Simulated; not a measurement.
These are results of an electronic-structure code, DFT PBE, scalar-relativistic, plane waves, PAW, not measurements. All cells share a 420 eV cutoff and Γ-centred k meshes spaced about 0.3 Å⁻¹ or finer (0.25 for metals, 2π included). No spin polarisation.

All energies are static (0 K, no zero-point motion).

Two relaxed structures of Ir4Pt3:

A.

```xyz
7
Lattice="3.6902 0.0000 0.0000 0.0000 3.6902 0.0000 0.0000 0.0000 8.9972" Properties=species:S:1:pos:R:3 pbc="T T T"
Ir    0.0000    1.8451    7.0773
Ir    1.8451    0.0000    7.0773
Ir    0.0000    1.8451    1.9199
Ir    1.8451    0.0000    1.9199
Pt    0.0000    1.8451    4.4986
Pt    1.8451    0.0000    4.4986
Pt    0.0000    0.0000    0.0000
```

B.

```xyz
7
Lattice="-3.0746 3.0746 3.0746 3.0746 -3.0746 3.0746 3.0746 3.0746 -3.0746" Properties=species:S:1:pos:R:3 pbc="T T T"
Ir    1.5373    1.5373    1.5373
Ir    1.5373    1.5373   -1.5373
Ir    1.5373   -1.5373    1.5373
Ir   -1.5373    1.5373    1.5373
Pt    3.0746    0.0000    0.0000
Pt    0.0000    3.0746    0.0000
Pt    0.0000    0.0000    3.0746
```

Task: Which is lower in energy, and by how much?

Result: B is lower, by 38 meV/atom. A has space group P4/mmm (No. 123), 17.5 Å³/atom and no gap on its mesh; B has space group Im-3m (No. 229), 16.6 Å³/atom and no gap. Counting all near atoms (those within 1.25 times the shortest distance at each site; a plus sign parts nearer from farther groups; a slash parts the counts of unlike sites), A has Ir 7, Pt 6/8 and B has Ir 6+6, Pt 8+4. The denser one is the lower, and pressure would at first widen the difference. Even the lower one lies +0.60 eV/atom against the reference forms of the elements (uncorrected), so neither is stable at this level. In A, Ir is surrounded by 3 Pt at 2.58–2.66 Å and 4 Ir at 2.61 Å; Pt on a site of symmetry mmm is surrounded by 2 Ir at 2.58 Å and 4 Pt at 2.61 Å; around Pt on a site of symmetry 4/mmm lie 8 Ir at 2.66 Å. In B, Ir has 6 Pt at 2.66 Å and 6 Ir at 3.07 Å; Pt has 8 Ir at 2.66 Å and 4 Pt at 3.07 Å. Both come from trial cells of a structure search, whose lowest cell (P-3m1, 15.0 Å³/atom) lies 0.50 eV/atom below the lower of the two.

Spin–orbit coupling, which can matter for Ir and Pt, is left out. Trial moments fell under 0.15 μB along the way in P4/mmm and Im-3m; another start might hold them. Cells relaxed within their symmetry can be saddle points. Some candidate types were left out of the draw beforehand, so a known form may be missing.

Wall times with 7 atoms in the input, where recorded: PBE single point (2 runs), 16 to 40 s each; PBE cell relaxation (3 runs), 58 s to 2 min each. They ran on one thread of Arm Neoverse V2. Launch command: `dft run input.yaml --threads 1 --pin off --max-ram 2560MiB --backend cpu --events-out ev --progress --plain --runs-dir out`. The times give a sense of scale, and aren't a controlled comparison. The hosts were shared with other jobs. The program was a development build.
